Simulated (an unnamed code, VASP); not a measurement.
# Two plane-wave programs on ZnF2

INCAR

```
SYSTEM = ZnF2
PREC     = Accurate       ! precision mode
ENCUT    = 520            ! plane-wave cutoff, eV
EDIFF    = 1E-8           ! SCF threshold, eV
ISMEAR   = -1             ! smearing method
SIGMA    = 0.08           ! smearing width, eV
LREAL    = .FALSE.        ! projectors in reciprocal space
LASPH    = .TRUE.         ! aspherical terms in the spheres
NELM     = 100            ! most SCF steps
ALGO     = Fast           ! electronic algorithm
ISIF     = 2              ! what is computed and relaxed
LWAVE    = .FALSE.        ! write WAVECAR
LCHARG   = .FALSE.        ! write CHGCAR
GGA      = PE             ! functional
LEFG     = .TRUE.       
NBANDS   = 20             ! bands
```

Contents of KPOINTS:

```
Automatic mesh
0
G
  12 12 12
  0 0 0
```

The input POSCAR:

```
ZnF2
1.0
    0.0000000000      2.5391865290      2.5391865290
    2.5391865290      0.0000000000      2.5391865290
    2.5391865290      2.5391865290      0.0000000000
Zn F
1 2
Direct
    0.0000000000      0.0000000000      0.0000000000
    0.2500000000      0.2500000000      0.2500000000
    0.7500000000      0.7500000000      0.7500000000
```

Input for the unnamed code:

```yaml
crystal:
  lattice:
    - [0.0, 2.539186529, 2.539186529]
    - [2.539186529, 0.0, 2.539186529]
    - [2.539186529, 2.539186529, 0.0]
  atoms:
    - { symbol: Zn, position: [0.0, 0.0, 0.0] }
    - { symbol: F, position: [0.25, 0.25, 0.25] }
    - { symbol: F, position: [0.75, 0.75, 0.75] }
kpoints:
  mp_grid: { grid: [12, 12, 12] }
  band_path:
    path:
      - [0.0, 0.0, 0.0]
      - [0.5, 0.0, 0.5]
      - [0.625, 0.25, 0.625]
      - [0.375, 0.375, 0.75]
      - [0.0, 0.0, 0.0]
      - [0.5, 0.5, 0.5]
      - [0.5, 0.25, 0.75]
      - [0.5, 0.0, 0.5]
    npoints: 8
scf:
  occupations: { method: fermi_dirac, width: 0.08 }
hamiltonian:
  xc: pbe
  pseudopotentials: { kind: paw }
output:
  forces: true
  stress: true
  eigenvalues: true
  efg: { contact_densities: true }
  populations: true
  bader: true
  dos: { projected: true, de: 0.2, e_range: [-14, 8] }
```

Alike in both runs: task electric field gradients; functional PBE; k mesh 12 × 12 × 12; occupations fermi-dirac, width 0.08 eV; no spin polarisation.

|  | VASP | unnamed code |
| --- | --- | --- |
| version | VASP 6.6.1 | unnamed code |
| potentials or method | VASP PAW PBE potentials, release 64 (Zn, F) | PAW with the unnamed code's default frozen-core files, scalar-relativistic |
| plane-wave cutoff (eV) | 520 | 420 |
| valence electrons in the cell | 26 | 26 |

|  | VASP | unnamed code | unnamed code less VASP |
| --- | --- | --- | --- |
| gap on the k mesh at the Fermi level (eV) | 3.25 | 3.30 | +0.042 |
| pressure (GPa) | 0.3 | 0.0 | -0.27 |
| Vzz of the field gradient on the site that differs most (V/Å²) | 0.0 | 0.0 | -0.01 |

With one functional, cell and mesh, what is left measures potentials, basis and numerics.

A k mesh can miss the band edges.
